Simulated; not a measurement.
Computed with DFT PBE, scalar-relativistic, plane waves, PAW. Settings: cutoff 420 eV, Γ-centred meshes spaced at most about 0.3 Å⁻¹, and about 0.25 Å⁻¹ or finer for metals (2π included), Gaussian smearing. No spin polarisation.

Each guess is relaxed in cell and atoms at zero pressure, on a coarse mesh first where it starts far from rest and then on a converged one. The steps can't lower the symmetry of the start, but it can rise. Energies are static (0 K, no zero-point motion).

Two unrelaxed guesses for Hf5Br:

A.

```xyz
6
Lattice="5.5523 0.0000 0.0000 0.0000 5.5523 0.0000 0.0000 0.0000 4.2810" Properties=species:S:1:pos:R:3 pbc="T T T"
Hf    1.5049    1.5049    2.1405
Hf    4.0473    4.0473    2.1405
Hf    4.0473    1.5049    2.1405
Hf    1.5049    4.0473    2.1405
Hf    0.0000    0.0000    2.1405
Br    2.7761    2.7761    2.1405
```

B.

```xyz
6
Lattice="4.9155 0.0000 0.0000 -2.4578 4.2570 0.0000 0.0000 0.0000 7.4601" Properties=species:S:1:pos:R:3 pbc="T T T"
Hf    2.4578    0.0000    3.7301
Hf   -1.2289    2.1285    3.7301
Hf    1.2289    2.1285    3.7301
Hf    0.0000    0.0000    2.0673
Hf    0.0000    0.0000    5.3929
Br    0.0000    0.0000    0.0000
```

Task: Do they relax into the same structure? If not, which is lower?

Result: No. B ends lower, by 0.54 eV/atom. A: P4/mmm at 22.0 Å³/atom → P4/mmm at 28.4 Å³/atom; B: P6/mmm at 26.0 Å³/atom → P6/mmm at 39.2 Å³/atom. Counting Hf atoms around Br (those within 1.25 times the shortest such distance or 1.15 times the sum of covalent radii, 1.27 where that leaves under three), the end of A has Br 4 and the end of B has Br 2. End of A. Conventional cell: a = 7.550 Å, c = 2.986 Å. Hf on a site of symmetry m2m has 1 Br at 2.59 Å, 1 Hf at 2.74 Å, 2 Hf at 2.99 Å, 2 Hf at 3.67 Å and 2 Hf at 3.88 Å; around Hf on a site of symmetry 4/mmm lie 4 Hf at 2.74 Å and 2 Hf at 2.99 Å; around Br lie 4 Hf at 2.59 Å and 2 Br at 2.99 Å. End of B. Conventional cell: a = 5.740 Å, c = 8.246 Å. Hf on a site of symmetry mmm has 4 Hf at 2.87 Å and 4 Hf at 3.21 Å; around Hf on a site of symmetry 6mm lie 1 Br at 2.68 Å, 1 Hf at 2.88 Å and 6 Hf at 3.21 Å; Br is surrounded by 2 Hf at 2.68 Å.

Ends held by symmetry can be saddle points. Neither end is the lowest form computed: that has space group P-62m (No. 189) and lies 0.51 eV/atom below the better end. Even the lowest of the cells shown lies +0.73 eV/atom against the elements. Spin–orbit coupling, which can matter for Hf, is left out. A magnetic state wasn't ruled out in cells without spin, among them P6/mmm, P4/mmm. Some structure types and database cells were kept out of the candidates from the start, so a known form may be missing.
